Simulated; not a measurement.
Input

```yaml
crystal:
  lattice:
    - [2.9777521682, 0.0, 0.0]
    - [-1.4888760841, 2.5788090238, 0.0]
    - [0.0, 0.0, 4.7172593688]
  atoms:
    - { symbol: Ti, position: [0.3333333333, 0.6666666667, 0.25] }
    - { symbol: Ti, position: [0.6666666667, 0.3333333333, 0.75] }
hamiltonian:
  xc: pbe
  pseudopotentials:
    kind: paw
    paw:
      Ti: "pseudopotentials/Ti.paw"
basis:
  ecutwfc: 420
  fft_grid_basis: typed
kpoints:
  mp_grid: { grid: [20, 20, 11], shift: [0, 0, 0] }
magnetization:
  spin_polarized: false
scf:
  occupations: { method: fermi_dirac, width: 0.1 }
output:
  stress: true
```

and its output:

```
Engine: dft, x86_64-unknown-linux-gnu
Pseudopotentials: kind: paw
Pseudopotential: Ti, paw, valence charge 12, recommended cutoff 420 eV (normal) 
Functional definition: PBE
  parameter kappa = 0.804
  parameter beta = 0.06672455060314922
  exchange = pbe_x(kappa = kappa, mu = beta*pi^2/3)
  correlation = pbe_c(beta = beta)
Crystal: 2 atoms, lattice volume = 36.224 Å³
Basis set: ecut = 420 eV, 687 PW (Γ)
Bands: 16, of which v1, the nominal top of the filled ones, is band 12 counted from 1 (11 counted from 0)
Symmetry: 24 space group operations
Space group: P63/mmc (ITA 194), of the structure as read, at distance tolerance 3.3e-5 Å
k-points: 264 of 4400
Non-local potential: Ti, projectors of the file, l = 0: 3, l = 1: 2, l = 2: 3, l = 3: 1
PAW form: soft (Blöchl's): semilocal exchange-correlation on the pseudo side does not see the compensation charge
PAW one-centre angular grid: Ti, 590 points (default); XC on 64 Gauss nodes
Initial density: superposition of atomic densities (neutral atoms: chi_scale 0, normalization atom), corrected by the library's trained network
Initial wavefunctions: pseudopotential atomic-orbital guess
Functional: x = pbe(κ = 0.804, μ = 0.2195149727645171), c = pbe(β = 0.06672455060314922)
SCF iter   1: F=—  HF=-4999.351985 eV  |F-HF|=—  |Δ(HF+E_count)|=         —  Δρ=4.08e-3  dr2=2.77e-3  ethr=1.77e-3  ⟨swp⟩=4.4  Hψ=39236  notcnv=0
automatic band count: the SCF goes on with 20 bands, as 16 were too few: the levels above may hold too much charge
SCF iter   2: F=—  HF=-4999.351358 eV  |F-HF|=—  |Δ(HF+E_count)|=   6.27e-4  Δρ=2.12e-3  dr2=8.90e-4  ethr=1.15e-5  ⟨swp⟩=1.0  Hψ=7392  notcnv=0
SCF iter   3: F=—  HF=-4999.351552 eV  |F-HF|=—  |Δ(HF+E_count)|=   1.94e-4  Δρ=2.61e-4  dr2=1.17e-5  ethr=3.71e-6  ⟨swp⟩=2.5  Hψ=7227  notcnv=0
SCF iter   4: F=—  HF=-4999.351556 eV  |F-HF|=—  |Δ(HF+E_count)|=   4.13e-6  Δρ=6.33e-5  dr2=9.66e-7  ethr=4.86e-8  ⟨swp⟩=2.8  Hψ=9483  notcnv=0
iter 5 did not close the SCF: its close was put off for the readings that it lacked (scf_convergence_deferred on its scf_iter line)
SCF iter   5: F=-4999.351556 eV  HF=-4999.351556 eV  |F-HF|=3.33e-9  |Δ(HF+E_count)|=   1.53e-7  Δρ=5.22e-6  dr2=4.41e-9  ethr=4.02e-9  ⟨swp⟩=2.9  Hψ=9248  notcnv=0
SCF iter   6: F=-4999.351556 eV  HF=-4999.351556 eV  |F-HF|=2.09e-11  |Δ(HF+E_count)|=   3.73e-9  Δρ=5.65e-7  dr2=8.05e-11  ethr=1.84e-11  ⟨swp⟩=1.8  Hψ=15088  notcnv=0
SCF 1 converged in 6 iterations: F = -4999.351556 eV  dr2 = 8.05e-11
SCF converged after 6 iterations
Free energy (F): -4999.351556 eV
Harris-Foulkes:  -4999.351556 eV  (|F-HF|=2.09e-11)
Internal energy: -4999.270876 eV  (E = F + TS)
E sigma→0 (E₀):  -4999.311216 eV
Entropy (-TS):   -0.080681 eV (-40.340 meV/atom)
Fermi energy:    12.713201 eV
--- Per-component energies (eV) ---
  E_band       = -331.288269
  E_kinetic    = 542.617492
  E_local      = -1671.687215  (includes V_loc(G=0)·N_el)
  E_nonlocal   = 16.003003
  E_hartree    = 682.946478
  E_xc         = -194.217085
  E_vxc        = -242.898682  (∫ρ·V_xc dr)
  E_paw        = -2094.832869  (= ΣΔE_a)
  E_vpaw       = -341.215649  (= ΣTr[D̂ρ^β])
  E_aug_tail   = 0.000231  (compensation charges beyond the density's cutoff)
  E_ewald      = -2280.100910
  E_smearing   = -0.080681  (= −TS)
  E_closure    = 0.000000  (closes the sum)
  Σ components = -4999.351556   (vs F -4999.351556, Δ=0.00e0)
--- Stress (GPa, compression-positive) ---
       -4.014940       0.000000       0.000000
        0.000000      -4.014940       0.000000
        0.000000       0.000000      -4.127813
  P = ⅓ Tr σ = -4.0526 GPa (-40.526 kbar)
```

Timing: the PBE equation of state behind this (2 atoms in its input) took 16 s (wall time) on one thread (processor not recorded). The program was a development build.
